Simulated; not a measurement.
This CaHBr structure is the end of a relaxation. The cell was found from a structure generator's guess, not taken from experiment.

The calculation used DFT PBE, scalar-relativistic, plane waves, PAW. Cutoff 420 eV, Γ-centred mesh, Gaussian smearing, no spin polarisation.

```cif
data_structure
_symmetry_space_group_name_H-M 'P 1'
_symmetry_Int_Tables_number 1
_cell_length_a 4.6029
_cell_length_b 4.6029
_cell_length_c 6.8546
_cell_angle_alpha 90.000
_cell_angle_beta 90.000
_cell_angle_gamma 90.000
_cell_volume 145.22
loop_
_atom_site_label
_atom_site_type_symbol
_atom_site_fract_x
_atom_site_fract_y
_atom_site_fract_z
_atom_site_occupancy
Ca1 Ca 0.00000 0.50000 0.00000 1
Ca2 Ca 0.50000 0.00000 0.50000 1
H1 H 0.50000 0.50000 0.25000 1
H2 H 0.50000 0.50000 0.75000 1
Br1 Br 0.00000 0.00000 0.75000 1
Br2 Br 0.00000 0.00000 0.25000 1
```

The zero of energy is the elements' standard structures at the same level (H₂ as a molecule); no fitted shifts are applied. The references include crystalline Br.

(1) What space group does it have?

(2) What is its formation energy per atom?

(3) Is it a metal?

(4) From what recipe could a structure generator have reached it?

Answers

(1) P4_2/mmc (No. 131). Conventional cell: a = 4.603 Å, c = 6.855 Å. Ca has 4 Br at 2.87 Å and 4 H at 2.87 Å; H has 4 Ca at 2.87 Å, 4 Br at 3.25 Å and 2 H at 3.43 Å; Br is surrounded by 4 Ca at 2.87 Å, 4 H at 3.25 Å and 2 Br at 3.43 Å.

(2) −1.007 eV/atom. Whether it is stable depends on the other phases of the system, which aren't compared here.

(3) No, the gap on the 6×6×4 mesh is 2.16 eV.

(4) One such recipe: ordered mixture on the anion sites of fluorite (P4_2/mmc, No. 131). Other recipes can lead to the same cell.

The last run used a 6×6×4 mesh (in the run's order of axes) for its 6-atom cell and Gaussian smearing of 0.02 eV. Kohn–Sham gaps at this level usually fall short of measured ones. The reference form of Br is held partly by dispersion forces, which this level lacks. With hydrogen, zero-point motion can shift formation energies by some tens of meV/atom. A structure relaxed within its symmetry needn't be a true minimum.

Wall time of the runs with 6 atoms in the input, where recorded: PBE single point, 6.6 s; PBE cell relaxation, 47 s. They ran on one thread of Arm Neoverse N1. Launch command: `dft run input.yaml --threads 1 --pin off --max-ram 2048MiB --backend cpu --events-out ev --progress --plain --runs-dir out`. The times give a sense of scale, and aren't a controlled comparison. The hosts were shared with other jobs. The program was a development build.
